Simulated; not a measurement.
# K2TeBr6: Core-electron binding energies

Cell: a structure deposited in the COD whose atoms were relaxed with PBE, the cell held; a hole's nearest image is 7.6 Å away.

Space group Fm-3m (No. 225); a = 10.7800 Å.

```csv
site,Wyckoff,site symmetry,x,y,z
K1,8c,-43m,0.2500,0.2500,0.2500
Te3,4a,m-3m,0.0000,0.0000,0.0000
Br4,24e,4m.m,0.2524,0.5000,0.5000
```

One atom of each set is listed; the run and its k-mesh use a cell of 9 atoms with edges of 7.62, 7.62, 7.62 Å.

Computed with an electronic-structure code: DFT, PBE, plane waves and PAW, scalar-relativistic, 420 eV cutoff, Γ-centred 3×3×3 k-points, fixed occupations.

Each value is a total-energy difference between the cell with one core hole and the ground state (ΔSCF), counted from the top of the valence band. The cell with the hole is spin-polarised, as the shell with the hole is left with one unpaired spin. The periodic images are corrected with the calculated ε∞ = 4.09.

Task: Give the K 2p, Te 3d, Br 3d lines of each distinct site.

Result: 

```tsv
line	atom	first shell	E_B (eV)	j = l + ½ / j = l − ½ (eV)
K 2p	1	12 Br at 3.81 Å	292.6	291.6 / 294.4
Te 3d	3	6 Br at 2.72 Å	574.4	570.3 / 580.6
Br 3d	4	1 Te at 2.72 Å	67.1	66.7 / 67.7
```

For p, d and f shells E_B is the weighted mean of the two lines, whose splitting comes from the free atom's Dirac orbitals.

The program doubts some values: the cell is too small to check the potential alignment. Absolute PBE values can be off by an eV or more, and the 3d and 4f lines of heavy atoms by several eV. Multiplets, satellites and widths aren't calculated.

Hardware: 1 thread of Arm Neoverse V1 (aarch64; 8 cores open to the job, memory cap 2.5 GiB, no GPU), a shared host with a load of 1.1 a core. Wall time 66 s, CPU time 66 s, peak memory 0.7 GiB.
